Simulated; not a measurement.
# SiTe (Pm-3m): convergence with smearing width

Aim: find how far smearing width must go before the results for SiTe settle, at r2SCAN. This setting moves, with any that are tied to it; all else stays.

Everything below comes from runs of the program. Logs are shortened: lines on timing, memory, paths and dates and some standing lists are left out, and cuts for length are marked.

### 1 The crystal as given

Symmetry: Pm-3m, No. 221, cubic system. Conventional cell: a = 3.768 Å, b = 3.768 Å, c = 3.768 Å, α = 90.00°, β = 90.00°, γ = 90.00°. Si (site symmetry m-3m) has 8 Te at 3.26 Å as nearest neighbours. Te (site symmetry m-3m) has 8 Si at 3.26 Å as nearest neighbours.

The cell was built by a generator and needn't be a form met in nature.

### 2 With smearing width 0.3 eV

Input file input.yaml:

```yaml
crystal:
  lattice:
    - [3.7679526, 0.0, 0.0]
    - [0.0, 3.7679526, 0.0]
    - [0.0, 0.0, 3.7679526]
  atoms:
    - { symbol: Si, position: [0.0, 0.0, 0.0] }
    - { symbol: Te, position: [0.5, 0.5, 0.5] }
hamiltonian:
  xc: r2scan
  pseudopotentials: { kind: paw_fr }
magnetization:
  noncollinear: true
  spin_orbit: true
kpoints:
  mp_grid: { grid: [6, 6, 6] }
scf:
  occupations: { method: gaussian, width: 0.3 }
output:
  forces: true
  stress: true
  eigenvalues: true
```

Potentials or basis: built-in PAW.

Command:

```sh
$ dft run input.yaml --threads 2 --pin off --max-ram 5632MiB --backend cpu --events-out ev --progress --plain --runs-dir out
```

Run time: 8.6 s. Hardware: 2 threads of Arm Neoverse V1, shared host; peak memory 0.57 GiB.

Results:

```
Free energy            : -7620.6507 eV
Pressure               : -5.6 GPa
Band gap on the k mesh : none (metal or under the smearing width)
```

### 3 With smearing width 0.2 eV

Changes to input.yaml since step 2:

```diff
@@ -17,3 +17,3 @@
 scf:
-  occupations: { method: gaussian, width: 0.3 }
+  occupations: { method: gaussian, width: 0.2 }
 output:
```

Potentials or basis: built-in PAW.

Command:

```sh
$ dft run input.yaml --threads 2 --pin off --max-ram 5632MiB --backend cpu --events-out ev --progress --plain --runs-dir out
```

Run time: 8.6 s. Hardware: 2 threads of Arm Neoverse V1, shared host; peak memory 0.57 GiB.

What came out:

```yaml
Free_energy: -7620.6366 eV
Pressure: -5.6 GPa
Band_gap_on_the_k_mesh: none (metal or under the smearing width)
```

### 4 With smearing width 0.15 eV

Changes to input.yaml since step 3:

```diff
@@ -17,3 +17,3 @@
 scf:
-  occupations: { method: gaussian, width: 0.2 }
+  occupations: { method: gaussian, width: 0.15 }
 output:
```

Command:

```sh
$ dft run input.yaml --threads 2 --pin off --max-ram 5632MiB --backend cpu --events-out ev --progress --plain --runs-dir out
```

Run time: 8.3 s. Hardware: 2 threads of Arm Neoverse V1, shared host; peak memory 0.57 GiB.

What came out:

| Item | Value |
| --- | --- |
| Free energy | -7620.6321 eV |
| Pressure | -5.6 GPa |
| Band gap on the k mesh | none (metal or under the smearing width) |

### 5 With smearing width 0.1 eV

Changes to input.yaml since step 4:

```diff
@@ -17,3 +17,3 @@
 scf:
-  occupations: { method: gaussian, width: 0.15 }
+  occupations: { method: gaussian, width: 0.1 }
 output:
```

Command:

```sh
$ dft run input.yaml --threads 2 --pin off --max-ram 5632MiB --backend cpu --events-out ev --progress --plain --runs-dir out
```

It took 7.5 s on 2 threads of Arm Neoverse V1, shared host; peak memory 0.56 GiB.

What came out:

* Free energy: -7620.6288 eV
* Pressure: -5.6 GPa
* Band gap on the k mesh: none (metal or under the smearing width)

### 6 With smearing width 0.05 eV

Changes to input.yaml since step 5:

```diff
@@ -17,3 +17,3 @@
 scf:
-  occupations: { method: gaussian, width: 0.1 }
+  occupations: { method: gaussian, width: 0.05 }
 output:
```

Potentials or basis: built-in PAW.

Command:

```sh
$ dft run input.yaml --threads 2 --pin off --max-ram 5632MiB --backend cpu --events-out ev --progress --plain --runs-dir out
```

It took 7.4 s on 2 threads of Arm Neoverse V1, shared host; peak memory 0.56 GiB.

The run converged. Its results:

- Free energy: -7620.6265 eV
- Pressure: -5.6 GPa
- Band gap on the k mesh: none (metal or under the smearing width)

### 7 With smearing width 0.025 eV

Changes to input.yaml since step 6:

```diff
@@ -17,3 +17,3 @@
 scf:
-  occupations: { method: gaussian, width: 0.05 }
+  occupations: { method: gaussian, width: 0.025 }
 output:
```

Command:

```sh
$ dft run input.yaml --threads 2 --pin off --max-ram 5632MiB --backend cpu --events-out ev --progress --plain --runs-dir out
```

It took 7.4 s on 2 threads of Arm Neoverse V1, shared host; peak memory 0.57 GiB.

The run converged. Its results:

```yaml
Free_energy: -7620.6257 eV
Pressure: -5.6 GPa
Band_gap_on_the_k_mesh: none (metal or under the smearing width)
```

### 8 With smearing width 0.01 eV

Changes to input.yaml since step 7:

```diff
@@ -17,3 +17,3 @@
 scf:
-  occupations: { method: gaussian, width: 0.025 }
+  occupations: { method: gaussian, width: 0.01 }
 output:
```

Command:

```sh
$ dft run input.yaml --threads 2 --pin off --max-ram 5632MiB --backend cpu --events-out ev --progress --plain --runs-dir out
```

Wall time 7.5 s (2 threads of Arm Neoverse V1, shared host); peak memory 0.57 GiB.

The run converged. Its results:

```yaml
Free_energy: -7620.6253 eV
Pressure: -5.6 GPa
Band_gap_on_the_k_mesh: none (metal or under the smearing width)
```

### 9 With smearing width 0.005 eV

Changes to input.yaml since step 8:

```diff
@@ -17,3 +17,3 @@
 scf:
-  occupations: { method: gaussian, width: 0.01 }
+  occupations: { method: gaussian, width: 0.005 }
 output:
```

Potentials or basis: built-in PAW.

Command:

```sh
$ dft run input.yaml --threads 2 --pin off --max-ram 5632MiB --backend cpu --events-out ev --progress --plain --runs-dir out
```

The log of the run:

```text
Warning: RAYON_NUM_THREADS=2 ignored (pool sized by the plan → 2); use --threads N
Engine: dft, aarch64-unknown-linux-gnu
Pseudopotentials: kind: paw_fr
Pseudopotential: Si, paw_fr, valence charge 4, recommended cutoff 500 eV (meta_gga), Si.paw#standard-fr
Pseudopotential: Te, paw_fr, valence charge 16, recommended cutoff 500 eV (meta_gga), Te.paw#standard-fr
Functional definition: r2SCAN
  parameter k0 = 0.174
  parameter k1 = 0.065
  parameter a1 = 4.9479
  exchange = r2scan_x(k0 = k0, k1 = k1, a1 = a1)
  correlation = r2scan_c
non-collinear run that drives no moment, with spin-orbit: no starting moment large enough to seed its density (crystal.atoms[].spin), no starting occupations that ask for one, no magnetisation constraint and no magnetic field, so the semilocal B_xc is pinned to zero
Crystal: 2 atoms, lattice volume = 53.495 Å³
Basis set: ecut = 500 eV, 1357 PW (Γ), exchange–correlation on 120×120×120 points (64 copies of the dense FFT grid, shifted against one another)
Bands: 28, of which v1, the nominal top of the filled ones, is band 20 counted from 1 (19 counted from 0)
Symmetry: 48 space group operations + 48 with time reversal
Magnetic group: BNS 221.93 (UNI 1595), of the structure as read, at distance tolerance 3.8e-5 Å
k-points: 20 of 216
Projection manifold: j_resolved (fully-relativistic pseudo-atomic orbitals)
Non-local potential: Si, projectors of the file, l = 0: 2, l = 1: 4, l = 2: 4
Non-local potential: Te, projectors of the file, l = 0: 2, l = 1: 4, l = 2: 4, l = 3: 4
PAW form: soft (Blöchl's): semilocal exchange-correlation on the pseudo side does not see the compensation charge
PAW frozen core: Si, regenerated for the run's functional (the file was generated under x = pbe(κ = 0.804, μ = 0.2195149727645171), c = pbe(β = 0.06672455060314922))
PAW frozen core: Te, regenerated for the run's functional (the file was generated under x = pbe(κ = 0.804, μ = 0.2195149727645171), c = pbe(β = 0.06672455060314922))
PAW one-centre angular grid: Si, 302 points (default); XC on 160 Gauss nodes
PAW one-centre angular grid: Te, 590 points (default); XC on 224 Gauss nodes
Initial density: superposition of atomic densities (chi_scale 0.1, normalization cell, long waves kept (reshape's long-wave potential 0.00 eV rms))
Initial wavefunctions: pseudopotential atomic-orbital guess
Functional: x = r2scan, c = r2scan; τ floored in thin density (d = 2e-4 eV/Å³)
iter 1 solved again at ethr=5.05e-4 eV; its pass at ethr=3.10e-3 eV (dr2=1.01e-1 eV) is discarded
SCF iter   1: F=—  HF=-7620.614142 eV  |F-HF|=—  |Δ(HF+E_count)|=         —  Δρ=1.13e-2  dr2=1.02e-1  dr2_τ=2.02e-4  dr2_m=0.00e0 (ungated)  ethr=5.05e-4  |M|=0.00e0 ∫|m|=0.00e0 μB  |m|>n=0.0e0 m-floor=0.0e0 τ_xc=0.0e0  β_m=0.30  ⟨swp⟩=1.4  Hψ=2044  notcnv=0
preconditioner: auto → none  [insulator: Δε(μ)=0.055 eV  Ē_g=8.800 eV  σ=0.005 eV  W_gap=0.67  n_scr=6 (ndim 8)  ℏωp=16.1 eV  f_vac=0.000  D(μ)=11.43/eV (n_scr^D=202)  ε∞_Penn≈4.3]
SCF iter   2: F=—  HF=-7620.619430 eV  |F-HF|=—  |Δ(HF+E_count)|=   5.29e-3  Δρ=7.24e-3  dr2=2.98e-2  dr2_τ=7.30e-5  dr2_m=0.00e0 (ungated)  ethr=5.05e-4  |M|=0.00e0 ∫|m|=0.00e0 μB  |m|>n=0.0e0 m-floor=0.0e0 τ_xc=0.0e0  β_m=0.44  ⟨swp⟩=3.0  Hψ=436  notcnv=0
SCF iter   3: F=—  HF=-7620.623589 eV  |F-HF|=—  |Δ(HF+E_count)|=   4.16e-3  Δρ=2.65e-3  dr2=3.37e-3  dr2_τ=8.35e-6  dr2_m=0.00e0 (ungated)  ethr=1.49e-4  |M|=0.00e0 ∫|m|=0.00e0 μB  |m|>n=0.0e0 m-floor=0.0e0 τ_xc=0.0e0  β_m=0.49  ⟨swp⟩=3.0  Hψ=544  notcnv=0
SCF iter   4: F=—  HF=-7620.624988 eV  |F-HF|=—  |Δ(HF+E_count)|=   1.40e-3  Δρ=6.62e-4  dr2=1.67e-4  dr2_τ=3.33e-7  dr2_m=0.00e0 (ungated)  ethr=1.68e-5  |M|=0.00e0 ∫|m|=0.00e0 μB  |m|>n=0.0e0 m-floor=0.0e0 τ_xc=0.0e0  β_m=0.60  ⟨swp⟩=2.9  Hψ=483  notcnv=0
SCF iter   5: F=—  HF=-7620.625119 eV  |F-HF|=—  |Δ(HF+E_count)|=   1.31e-4  Δρ=9.37e-5  dr2=4.09e-6  dr2_τ=6.50e-9  dr2_m=0.00e0 (ungated)  ethr=8.37e-7  |M|=0.00e0 ∫|m|=0.00e0 μB  |m|>n=0.0e0 m-floor=0.0e0 τ_xc=0.0e0  β_m=0.80  ⟨swp⟩=2.1  Hψ=469  notcnv=0  defer=4
SCF iter   6: F=—  HF=-7620.625126 eV  |F-HF|=—  |Δ(HF+E_count)|=   7.11e-6  Δρ=1.61e-5  dr2=1.05e-7  dr2_τ=1.63e-9  dr2_m=0.00e0 (ungated)  ethr=2.05e-8  |M|=0.00e0 ∫|m|=0.00e0 μB  |m|>n=0.0e0 m-floor=0.0e0 τ_xc=0.0e0  β_m=0.75  ⟨swp⟩=2.0  Hψ=380  notcnv=0  defer=4
SCF iter   7: F=-7620.625126 eV  HF=-7620.625126 eV  |F-HF|=6.42e-9  |Δ(HF+E_count)|=   2.00e-7  Δρ=3.67e-6  dr2=5.83e-9  dr2_τ=1.57e-11  dr2_m=0.00e0 (ungated)  ethr=5.00e-10  |M|=0.00e0 ∫|m|=0.00e0 μB  |m|>n=0.0e0 m-floor=0.0e0 τ_xc=0.0e0  ⟨swp⟩=5.4  Hψ=1132  notcnv=0
SCF 1 converged in 7 iterations: F = -7620.625126 eV  dr2 = 5.83e-9
SCF converged after 7 iterations
Magnetization: |M| = 0.0000 μB,  M = (+0.0000, +0.0000, +0.0000) μB
Absolute magnetization: 0.0000 μB (∫|m|)
  site 0: m = (+0.0000, +0.0000, +0.0000) μB, |m| = 0.0000 μB  (R = 1.35 Å)
  site 1: m = (+0.0000, +0.0000, +0.0000) μB, |m| = 0.0000 μB  (R = 1.35 Å)
Free energy (F): -7620.625126 eV
Harris-Foulkes:  -7620.625126 eV  (|F-HF|=6.42e-9)
Internal energy: -7620.624983 eV  (E = F + TS)
E sigma→0 (E₀):  -7620.625055 eV
Entropy (-TS):   -0.000143 eV (-0.071 meV/atom)
Fermi energy:    8.014824 eV
--- Per-component energies (eV) ---
  E_band       = -268.346648
  E_kinetic    = 213.650707
  E_local      = -1387.640374  (includes V_loc(G=0)·N_el)
  E_nonlocal   = -285.139346
  E_hartree    = 866.032151
  E_xc         = -163.793904
  E_vxc        = -157.636004  (∫ρ·V_xc dr)
  E_paw        = -5193.161526  (= ΣΔE_a)
  E_vpaw       = -392.466319  (= ΣTr[D̂ρ^β])
  E_aug_tail   = -0.000036  (compensation charges beyond the density's cutoff)
  E_vtau       = 8.818941  (kinetic-family band-sum trace: ∫τ·v_τ [+ j·A + Jᵃ·Aᵃ] dr)
  E_ewald      = -1670.793995
  E_core_change = 0.221339  (= ΣΔE_core)
  E_smearing   = -0.000143  (= −TS)
  E_closure    = 0.000000  (closes the sum)
  Σ components = -7620.625126   (vs F -7620.625126, Δ=0.00e0)
--- Forces (eV/Å), atoms counted from 1 ---
  atom   1  Si    -0.00000000     0.00000000     0.00000000
  atom   2  Te     0.00000000    -0.00000000    -0.00000000
  max |Σ_I F_I| component: 8.30e-30 eV/Å
--- Stress (GPa, compression-positive) ---
       -5.644855      -0.000000       0.000000
        0.000000      -5.644855       0.000000
       -0.000000       0.000000      -5.644855
  P = ⅓ Tr σ = -5.6449 GPa (-56.449 kbar)
--- Band table (eV; the first three rows and the last of 20) ---
  k-point 0: bands = ["-30.5393", "-30.5393", "-30.5393", "-30.5393", "-29.0755", "-29.0755", "-29.0755", "-29.0755", "-29.0688", "-29.0688", "-5.1188", "-5.1188", "2.6228", "2.6228", "5.6950", "5.6950", "6.2702", "6.2702", "6.2702", "6.2702", "11.8303", "11.8303", "11.8303", "11.8303", "12.5145", "12.5145", "13.1118", "13.1118"]
  k-point 1: bands = ["-30.5394", "-30.5394", "-30.5388", "-30.5388", "-29.0756", "-29.0756", "-29.0743", "-29.0743", "-29.0692", "-29.0692", "-4.8743", "-4.8743", "1.7949", "1.7949", "5.8964", "5.8964", "6.3790", "6.3790", "6.5446", "6.5446", "11.6623", "11.6623", "12.1172", "12.1172", "12.1596", "12.1596", "12.3219", "12.3219"]
  k-point 2: bands = ["-30.5395", "-30.5395", "-30.5377", "-30.5377", "-29.0757", "-29.0757", "-29.0718", "-29.0718", "-29.0699", "-29.0699", "-4.2258", "-4.2258", "0.1695", "0.1695", "6.5704", "6.5704", "7.0557", "7.0557", "7.3251", "7.3251", "9.8732", "9.8732", "10.5140", "10.5140", "10.6886", "10.6886", "12.9749", "12.9749"]
  k-point 19: bands = ["-30.5366", "-30.5366", "-30.5366", "-30.5366", "-29.0737", "-29.0737", "-29.0684", "-29.0684", "-29.0684", "-29.0684", "-2.0136", "-2.0136", "2.1326", "2.1326", "4.3536", "4.3536", "5.0047", "5.0047", "5.0047", "5.0047", "6.4258", "6.4258", "6.4408", "6.4408", "6.4408", "6.4408", "21.8300", "21.8300"]
```

Run time: 7.4 s. Hardware: 2 threads of Arm Neoverse V1, shared host; peak memory 0.56 GiB.

Results:

```yaml
Free_energy: -7620.6251 eV
Pressure: -5.6 GPa
Band_gap_on_the_k_mesh: none (metal or under the smearing width)
```

### 10 The series at a glance

| smearing width | energy less the tightest run, at zero smearing (meV/atom) | pressure (GPa) | SCF cycles | CPU time (s) | peak memory (GiB) |
| --- | --- | --- | --- | --- | --- |
| 0.3 eV | 0.40 | -5.64 | 8 | 17 | 0.57 |
| 0.2 eV | -0.53 | -5.59 | 8 | 17 | 0.57 |
| 0.15 eV | -0.67 | -5.58 | 8 | 16 | 0.57 |
| 0.1 eV | -0.48 | -5.58 | 7 | 15 | 0.56 |
| 0.05 eV | -0.27 | -5.62 | 7 | 14 | 0.56 |
| 0.025 eV | -0.14 | -5.64 | 7 | 14 | 0.57 |
| 0.01 eV | -0.04 | -5.64 | 7 | 14 | 0.57 |
| 0.005 eV | 0.00 | -5.64 | 7 | 14 | 0.56 |

Against the tightest run, the energy stays within 1 meV/atom from 0.3 eV on; the pressure stays within 0.1 GPa from 0.3 eV on. Narrower smearing needs a denser k mesh, so at a fixed mesh the narrowest width isn't the most accurate. The tightest run that finished is the yardstick and may itself not be fully converged.

Caveats: the PAW data sets come from PBE, with cores solved anew for the run's functional, which leaves a small shift of forces and pressure.
